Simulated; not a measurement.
input.yaml

```yaml
crystal:
  lattice:
    - [-1.4480726245, 1.4480726245, 1.4480726245]
    - [1.4480726245, -1.4480726245, 1.4480726245]
    - [1.4480726245, 1.4480726245, -1.4480726245]
  atoms:
    - { symbol: Ni, position: [0.0, 0.0, 0.0] }
hamiltonian:
  xc: rpbe
  pseudopotentials:
    kind: paw
    paw:
      Ni: "pseudopotentials/Ni.paw"
basis:
  ecutwfc: 420
  fft_grid_basis: typed
kpoints:
  mp_grid: { grid: [18, 18, 18], shift: [0, 0, 0] }
magnetization:
  spin_polarized: false
scf:
  occupations: { method: fermi_dirac, width: 0.1 }
  lower_state_search: "off"
output:
  stress: true
  write_density: true
  write_potential: true
  elf: true
  volumetric_format: npy
```

Terminal output

```
Engine: dft, x86_64-unknown-linux-gnu
Pseudopotentials: kind: paw
Pseudopotential: Ni, paw, valence charge 18, recommended cutoff 420 eV (normal) 
Functional definition: RPBE
  parameter kappa = 0.804
  parameter beta = 0.06672455060314922
  exchange = rpbe_x(kappa = kappa, mu = beta*pi^2/3)
  correlation = pbe_c(beta = beta)
Crystal: 1 atoms, lattice volume = 12.146 Å³
Basis set: ecut = 420 eV, 225 PW (Γ)
Bands: 13, of which v1, the nominal top of the filled ones, is band 9 counted from 1 (8 counted from 0)
Symmetry: 48 space group operations
Space group: Im-3m (ITA 229), of the structure as read, at distance tolerance 2.3e-5 Å
k-points: 195 of 5832
Non-local potential: Ni, projectors of the file, l = 0: 3, l = 1: 2, l = 2: 3, l = 3: 1
PAW form: soft (Blöchl's): semilocal exchange-correlation on the pseudo side does not see the compensation charge
PAW frozen core: Ni, regenerated for the run's functional, and the local potential with it (the file was generated under x = pbe(κ = 0.804, μ = 0.2195149727645171), c = pbe(β = 0.06672455060314922))
PAW one-centre angular grid: Ni, 590 points (default); XC on 64 Gauss nodes
Initial density: superposition of atomic densities (neutral atoms: chi_scale 0, normalization atom), corrected by the library's trained network
Initial wavefunctions: pseudopotential atomic-orbital guess
Functional: x = rpbe, c = pbe(β = 0.06672455060314922)
SCF iter   1: F=—  HF=-5844.619143 eV  |F-HF|=—  |Δ(HF+E_count)|=         —  Δρ=8.25e-3  dr2=3.83e-3  ethr=1.77e-3  ⟨swp⟩=5.2  Hψ=13115  notcnv=0
SCF iter   2: F=—  HF=-5844.618601 eV  |F-HF|=—  |Δ(HF+E_count)|=   5.42e-4  Δρ=8.23e-4  dr2=2.84e-5  ethr=2.13e-5  ⟨swp⟩=1.9  Hψ=5115  notcnv=0
SCF iter   3: F=—  HF=-5844.618646 eV  |F-HF|=—  |Δ(HF+E_count)|=   4.48e-5  Δρ=4.42e-4  dr2=7.23e-6  ethr=1.58e-7  ⟨swp⟩=2.3  Hψ=3835  notcnv=0
SCF iter   4: F=—  HF=-5844.618661 eV  |F-HF|=—  |Δ(HF+E_count)|=   1.50e-5  Δρ=1.57e-4  dr2=8.86e-7  ethr=4.01e-8  ⟨swp⟩=2.4  Hψ=3393  notcnv=0
iter 5 did not close the SCF: its close was put off for the readings that it lacked (scf_convergence_deferred on its scf_iter line)
SCF iter   5: F=-5844.618662 eV  HF=-5844.618662 eV  |F-HF|=3.98e-8  |Δ(HF+E_count)|=   1.46e-6  Δρ=3.01e-5  dr2=3.24e-8  ethr=4.92e-9  ⟨swp⟩=2.1  Hψ=3547  notcnv=0
SCF iter   6: F=-5844.618662 eV  HF=-5844.618662 eV  |F-HF|=2.36e-10  |Δ(HF+E_count)|=   4.53e-8  Δρ=3.26e-6  dr2=4.17e-10  ethr=1.80e-10  ⟨swp⟩=5.6  Hψ=14184  notcnv=0
SCF 1 converged in 6 iterations: F = -5844.618662 eV  dr2 = 4.17e-10
SCF converged after 6 iterations
Free energy (F): -5844.618662 eV
Harris-Foulkes:  -5844.618662 eV  (|F-HF|=2.36e-10)
Internal energy: -5844.538896 eV  (E = F + TS)
E sigma→0 (E₀):  -5844.578779 eV
Entropy (-TS):   -0.079766 eV (-79.766 meV/atom)
Fermi energy:    15.747937 eV
--- Per-component energies (eV) ---
  E_band       = -319.758534
  E_kinetic    = 280.353016
  E_local      = -3619.899895  (includes V_loc(G=0)·N_el)
  E_nonlocal   = 637.796172
  E_hartree    = 1509.137336
  E_xc         = -83.663368
  E_vxc        = -107.655135  (∫ρ·V_xc dr)
  E_paw        = -1636.944602  (= ΣΔE_a)
  E_vpaw       = -528.626861  (= ΣTr[D̂ρ^β])
  E_aug_tail   = 0.000623  (compensation charges beyond the density's cutoff)
  E_ewald      = -2931.273832
  E_core_change = -0.044345  (= ΣΔE_core)
  E_smearing   = -0.079766  (= −TS)
  E_closure    = -0.000000  (closes the sum)
  Σ components = -5844.618662   (vs F -5844.618662, Δ=0.00e0)
--- Stress (GPa, compression-positive) ---
      -11.316774      -0.000000       0.000000
        0.000000     -11.316774       0.000000
       -0.000000      -0.000000     -11.316774
  P = ⅓ Tr σ = -11.3168 GPa (-113.168 kbar)
--- Band table (eV; the first three rows and the last of 195) ---
  k-point 0: bands = ["-87.1940", "-47.4260", "-47.4260", "-47.4260", "7.5589", "14.1125", "14.1125", "14.1125", "15.2484", "15.2484", "40.8409", "40.8409", "40.8409"]
  k-point 1: bands = ["-87.1933", "-47.4306", "-47.4276", "-47.4259", "7.6769", "14.0870", "14.1106", "14.1631", "15.2228", "15.2504", "39.7085", "40.5734", "40.6160"]
  k-point 2: bands = ["-87.1914", "-47.4438", "-47.4323", "-47.4258", "8.0267", "14.0140", "14.0988", "14.3112", "15.1601", "15.2567", "37.2808", "39.6640", "40.1046"]
  k-point 194: bands = ["-87.1542", "-47.5393", "-47.5393", "-47.5393", "12.3631", "12.3631", "15.8745", "15.8745", "15.8745", "24.9131", "24.9131", "24.9131", "30.3657"]
```

The RPBE equation of state behind this took 0.86 s on 2 threads (processor not recorded). The program was a development build.
